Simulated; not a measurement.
Trial structure of TiRh₃, not yet relaxed:

```cif
data_structure
_symmetry_space_group_name_H-M 'P 1'
_symmetry_Int_Tables_number 1
_cell_length_a 3.9146
_cell_length_b 3.9146
_cell_length_c 4.4318
_cell_angle_alpha 90.000
_cell_angle_beta 90.000
_cell_angle_gamma 120.000
_cell_volume 58.82
loop_
_atom_site_label
_atom_site_type_symbol
_atom_site_fract_x
_atom_site_fract_y
_atom_site_fract_z
_atom_site_occupancy
Ti1 Ti 0.00000 0.00000 0.00000 1
Rh1 Rh 0.50000 0.00000 0.50000 1
Rh2 Rh 0.00000 0.50000 0.50000 1
Rh3 Rh 0.50000 0.50000 0.50000 1
```

These are results of DFT PBE, scalar-relativistic, plane waves, PAW, not measurements. Settings: cutoff 420 eV, Γ-centred mesh 6×6×4 on the computed 4-atom cell, Gaussian smearing of 0.10 eV; no spin polarisation.

Energies over the elements count from the elements' standard structures at the same level, with no fitted energy shifts.

**Question.** How far from equilibrium is it?

**Answer.** The pressure is 175.5 GPa (the mean over three directions, positive in compression), the largest force is 0.00 eV/Å (symmetry fixes the atoms), and the energy is +5.33 eV/atom against the elements. The shortest distance is 1.96 Å.

**Question.** Is it a good guess?

**Answer.** A poor one: relaxing gains about 5.4 eV/atom (the start's value is from the coarse mesh, so the gain is rough) in 28 ionic steps and ends at −0.10 eV/atom on the finer mesh. The symmetry stays P6/mmm (No. 191). The volume per atom grows by 2.9 %, from 14.7 to 15.1 Å³. The shortest distance goes from 1.96 Å (Rh–Rh) to 2.57 Å (Rh–Rh). The ratio c/a of the conventional cell changes by a factor of 0.45. Conventional cell: a = 5.147 Å, c = 2.638 Å. Around Ti lie 2 Ti at 2.64 Å and 12 Rh at 2.89 Å; Rh has 6 Rh at 2.57–2.64 Å and 4 Ti at 2.89 Å.

The last run used collinear spin, a 12×12×18 mesh (in the run's order of axes) for its 4-atom cell and Gaussian smearing of 0.10 eV. The relaxation can't lower the symmetry of the start, and the grade says only how near the guess is to its own end. A structure relaxed within its symmetry needn't be a true minimum. Another cell of TiRh3 relaxed alike but without spin, in Cmmm, lies 0.40 eV/atom lower, so this cell isn't the stable form at this level.

Wall time of the runs with 4 atoms in the input, where recorded: PBE single point (2 runs), 2 to 12 s each; PBE cell relaxation (4 runs), 10 s to 4.5 min each. They ran on one thread of Intel Xeon Platinum 8488C (Sapphire Rapids). Launch command: `dft run input.yaml --threads 1 --pin off --max-ram 2560MiB --backend cpu --events-out ev --progress --plain --runs-dir out`. The times give a sense of scale, and aren't a controlled comparison. The hosts were shared, so the times are rough. The program was a development build.
